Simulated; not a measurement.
Input

```yaml
crystal:
  lattice:
    - [-1.6276710318, 1.6276710318, 1.6276710318]
    - [1.6276710318, -1.6276710318, 1.6276710318]
    - [1.6276710318, 1.6276710318, -1.6276710318]
  atoms:
    - { symbol: Ta, position: [0.0, 0.0, 0.0] }
hamiltonian:
  xc: lda
  pseudopotentials:
    kind: paw
    paw:
      Ta: "pseudopotentials/Ta.paw"
basis:
  ecutwfc: 420
  fft_grid_basis: typed
kpoints:
  mp_grid: { grid: [22, 22, 22], shift: [0, 0, 0] }
magnetization:
  spin_polarized: false
scf:
  occupations: { method: fermi_dirac, width: 0.1 }
output:
  stress: true
```

Output

```
Warning: the record states the generating functional pbe (its physics header spells it `PBE`), which answers neither for hamiltonian.xc's functional nor for the lda family's — results may be inconsistent (PPs are generated against a specific XC)
Engine: dft, aarch64-unknown-linux-gnu
Pseudopotentials: kind: paw
Pseudopotential: Ta, paw, valence charge 13, recommended cutoff 420 eV (normal) 
Functional definition: SPW92
  exchange = slater_x
  correlation = pw_c
Crystal: 1 atoms, lattice volume = 17.249 Å³
Basis set: ecut = 420 eV, 321 PW (Γ)
Bands: 11, of which v1, the nominal top of the filled ones, is band 7 counted from 1 (6 counted from 0)
Symmetry: 48 space group operations
Space group: Im-3m (ITA 229), of the structure as read, at distance tolerance 2.6e-5 Å
k-points: 328 of 10648
Non-local potential: Ta, projectors of the file, l = 0: 3, l = 1: 2, l = 2: 2, l = 3: 1
PAW form: soft (Blöchl's): semilocal exchange-correlation on the pseudo side does not see the compensation charge
PAW frozen core: Ta, regenerated for the run's functional, and the local potential with it (the file was generated under x = pbe(κ = 0.804, μ = 0.2195149727645171), c = pbe(β = 0.06672455060314922))
PAW one-centre angular grid: Ta, 590 points (default); XC on 64 Gauss nodes
Initial density: superposition of atomic densities (neutral atoms: chi_scale 0, normalization atom), corrected by the library's trained network
Initial wavefunctions: pseudopotential atomic-orbital guess
Functional: x = slater, c = lda
SCF iter   1: F=—  HF=-9682.632671 eV  |F-HF|=—  |Δ(HF+E_count)|=         —  Δρ=5.13e-3  dr2=3.38e-3  ethr=1.77e-3  ⟨swp⟩=5.2  Hψ=20414  notcnv=0
SCF iter   2: F=—  HF=-9682.631399 eV  |F-HF|=—  |Δ(HF+E_count)|=   1.27e-3  Δρ=2.10e-3  dr2=3.33e-4  ethr=2.60e-5  ⟨swp⟩=1.4  Hψ=6643  notcnv=0
SCF iter   3: F=—  HF=-9682.631378 eV  |F-HF|=—  |Δ(HF+E_count)|=   2.09e-5  Δρ=4.87e-4  dr2=1.28e-5  ethr=2.56e-6  ⟨swp⟩=1.1  Hψ=3668  notcnv=0
SCF iter   4: F=—  HF=-9682.631377 eV  |F-HF|=—  |Δ(HF+E_count)|=   4.76e-7  Δρ=2.31e-5  dr2=3.84e-8  ethr=9.83e-8  ⟨swp⟩=1.2  Hψ=3741  notcnv=0
iter 5 did not close the SCF: its close was put off for the readings that it lacked (scf_convergence_deferred on its scf_iter line)
SCF iter   5: F=-9682.631377 eV  HF=-9682.631377 eV  |F-HF|=4.95e-9  |Δ(HF+E_count)|=   1.08e-8  Δρ=5.28e-6  dr2=5.66e-9  ethr=2.95e-10  ⟨swp⟩=2.4  Hψ=5983  notcnv=0
SCF iter   6: F=-9682.631377 eV  HF=-9682.631377 eV  |F-HF|=1.35e-10  |Δ(HF+E_count)|=   2.78e-9  Δρ=9.62e-7  dr2=1.63e-10  ethr=4.35e-11  ⟨swp⟩=1.9  Hψ=11810  notcnv=0
SCF 1 converged in 6 iterations: F = -9682.631377 eV  dr2 = 1.63e-10
SCF converged after 6 iterations
Free energy (F): -9682.631377 eV
Harris-Foulkes:  -9682.631377 eV  (|F-HF|=1.35e-10)
Internal energy: -9682.589188 eV  (E = F + TS)
E sigma→0 (E₀):  -9682.610283 eV
Entropy (-TS):   -0.042189 eV (-42.189 meV/atom)
Fermi energy:    19.234262 eV
--- Per-component energies (eV) ---
  E_band       = -95.169795
  E_kinetic    = 367.956178
  E_local      = -529.130446  (includes V_loc(G=0)·N_el)
  E_nonlocal   = 21.158638
  E_hartree    = 184.032637
  E_xc         = -217.393237
  E_vxc        = -204.785800  (∫ρ·V_xc dr)
  E_paw        = -8149.212412  (= ΣΔE_a)
  E_vpaw       = -118.434086  (= ΣTr[D̂ρ^β])
  E_aug_tail   = 0.000135  (compensation charges beyond the density's cutoff)
  E_ewald      = -1360.259584
  E_core_change = 0.258903  (= ΣΔE_core)
  E_smearing   = -0.042189  (= −TS)
  E_closure    = 0.000000  (closes the sum)
  Σ components = -9682.631377   (vs F -9682.631377, Δ=0.00e0)
--- Stress (GPa, compression-positive) ---
       -0.276787       0.000000      -0.000000
       -0.000000      -0.276787       0.000000
       -0.000000       0.000000      -0.276787
  P = ⅓ Tr σ = -0.2768 GPa (-2.768 kbar)
```

Run time: a run of the calculation behind this took 1.5 s on 4 threads (processor not recorded). The program was a development build.
